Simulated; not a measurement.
# A series in volume scale on MgTe

Results calculated with an electronic-structure code, not measured. Periodic Kohn-Sham DFT of a crystal at fixed atoms, scaled to volume_scale times the given cell; pressure positive in compression, energy less spherical unpolarised free atoms, largest_vzz the field gradient of largest size among the nuclei.

The cell before it is scaled or strained (space group Fm-3m, No. 225):
```
MgTe
1.0
      0.0000     2.9879     2.9879
      2.9879     0.0000     2.9879
      2.9879     2.9879     0.0000
Mg Te
1 1
Direct
  0.00000 0.00000 0.00000
  0.50000 0.50000 0.50000
```

Settings of every row: method all-electron LAPW; functional PBE; relativity scalar; k mesh 11x11x11; filling fermi-dirac; smearing width 0.08 eV; basis error target 0.5 meV/atom; nucleus gaussian.

Atom start moment: 0 on all atoms.

Limits: no spin-orbit coupling on heavy atoms; the cell comes from a prototype or a list of computed structures and needn't be the stable phase.

```csv
row,volume scale,V (Å³/atom),energy less free atoms (eV/atom),pressure (GPa)
1,0.9405,25.087,-3.1162,3.201
2,0.98,26.141,-3.1296,0.956
3,1,26.674,-3.1311,-0.015
4,1.02,27.208,?,?
5,1.06,28.275,-3.1185,-2.386
```

Question: what energy less free atoms and pressure should row 4 give?

Worked fit of energy less free atoms. Take u = (V_r/V)^(2/3) − 1 with V_r = 26.407 Å³ an atom, which is twice the finite (Eulerian) strain; such expansions in the strain, on which the Birch-Murnaghan equation of state is built, carry the rest volume and the bulk modulus. The shown rows have u = 0.03478, 0.00677, -0.00668, -0.04454. Least squares give energy less free atoms = −3.13075 + 0.1142 × u + 8.74 × u² eV/atom; a straight line predicts inner rows, each left out in turn, worse (root mean square 0.0089 against 4.8e-05 eV/atom). All shown rows lie on it to the printed digit. Its lowest point lies at u = -0.0065, or V = 26.67 Å³ an atom, and the curvature there gives the bulk modulus at fixed shape and fractions, B = (4/9)(1 + u)² E″(u)/V = 46.1 GPa. The withheld row has u = -0.01972, so the fit gives −3.13075 + 0.1142 × (-0.01972) + 8.74 × (-0.01972)² = -3.1296 eV/atom.

The calculation gave -3.1296 eV/atom. The fit meets it to the printed digit.

Worked fit of pressure. Take u = (V_r/V)^(2/3) − 1 with V_r = 26.407 Å³ an atom, which is twice the finite (Eulerian) strain; such expansions in the strain, on which the Birch-Murnaghan equation of state is built, carry the rest volume and the bulk modulus. The shown rows have u = 0.03478, 0.00677, -0.00668, -0.04454. Least squares give pressure = 0.4587 + 72.276 × u + 188.78 × u² GPa; a straight line predicts inner rows, each left out in turn, worse (root mean square 0.19 against 0.0014 GPa). The rows lie off it by 0.000, -0.001, 0.001, 0.000. The pressure vanishes at u = -0.0065, or V = 26.66 Å³ an atom, and there the bulk modulus at fixed shape and fractions is B = −V dP/dV = (2/3)(1 + u) dP/du = 46.3 GPa. The withheld row has u = -0.01972, so the fit gives 0.4587 + 72.276 × (-0.01972) + 188.78 × (-0.01972)² = -0.893 GPa.

The calculation gave -0.889 GPa. The fit lies 0.004 GPa (0.072 % of the column's range) below it; its largest miss of a shown row is 0.001 GPa.

Run times: 5 timed runs behind this (inputs of 2 atoms) took 5.2 to 7.6 s of wall time each (median 5.5 s), on one thread (processor not recorded). The program was a development build.
